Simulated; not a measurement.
What a trial cell of Nb2O relaxes into

The calculation used DFT PBE, scalar-relativistic, plane waves, PAW. Cutoff 420 eV, Γ-centred k mesh, Gaussian smearing, no spin polarisation in the final step.

The start puts Nb2O on the 2H molybdenite structure type (P6_3/mmc, No. 194), with O in place of Mo, Nb in place of S, at a guessed volume.

```yaml
crystal:
  lattice:
    - [2.79794, 0.00000, 0.00000]
    - [-1.39897, 2.42309, 0.00000]
    - [0.00000, 0.00000, 10.88285]
  atoms:
    - { symbol: Nb, position: [0.33333, 0.66667, 0.62750] }
    - { symbol: Nb, position: [0.66667, 0.33333, 0.12750] }
    - { symbol: Nb, position: [0.33333, 0.66667, 0.87250] }
    - { symbol: Nb, position: [0.66667, 0.33333, 0.37250] }
    - { symbol: O, position: [0.33333, 0.66667, 0.25000] }
    - { symbol: O, position: [0.66667, 0.33333, 0.75000] }
```

Steps on the 6×6×2 mesh (6 atoms). 7 of 8 steps are shown, and the free energy counts from the last. Trial steps that were taken back and renewals of the plane-wave basis can be among the rows.

| step | ΔF (meV/atom) | V (Å³/atom) | P (GPa) | largest force component (eV/Å) |
| --- | --- | --- | --- | --- |
| 1 | 471.1 | 12.30 | 46.15 | 6.012 |
| 2 | 93.3 | 12.83 | 17.41 | 1.084 |
| 3 | 10.2 | 13.64 | 1.32 | 0.392 |
| 4 | 5.9 | 13.70 | 0.13 | 0.151 |
| 5 | 5.0 | 13.69 | 0.04 | 0.005 |
| 6 | 0.1 | 13.69 | 0.58 | 0.003 |
| 8 | 0.0 | 13.73 | 0.03 | 0.009 |

A final relaxation ran on a 12×12×4 mesh. The relaxed crystal, P6_3/mmc (No. 194):

```
Nb O
1.0
     2.93300    0.00000    0.00000
    -1.46650    2.54006    0.00000
     0.00000    0.00000   11.05208
Nb O
4 2
Direct
  0.33333 0.66667 0.61301
  0.66667 0.33333 0.11301
  0.33333 0.66667 0.88699
  0.66667 0.33333 0.38699
  0.33333 0.66667 0.25000
  0.66667 0.33333 0.75000
```

For Nb2O, the volume per atom is 13.72 Å³, the density is 8.14 g/cm³ and the energy over the elements is -1.14 eV/atom. The gap on the 12×12×4 mesh is 0 eV (a metal).

Energies over the elements count from the elements' standard structures at the same level (O₂ as a molecule), with no empirical corrections.

The final run used a 12×12×4 mesh on its 6-atom cell and 0.10 eV smearing. The k mesh leaves about 4 meV/atom of noise in metals.

A later test with randomly moved atoms lowered the energy by 33 meV/atom on a coarse mesh, so it isn't stable against such moves and is likely a saddle point held by symmetry.

Cost: 6 runs of about 12 core-minutes in all, on Arm Neoverse V1 (shared hosts).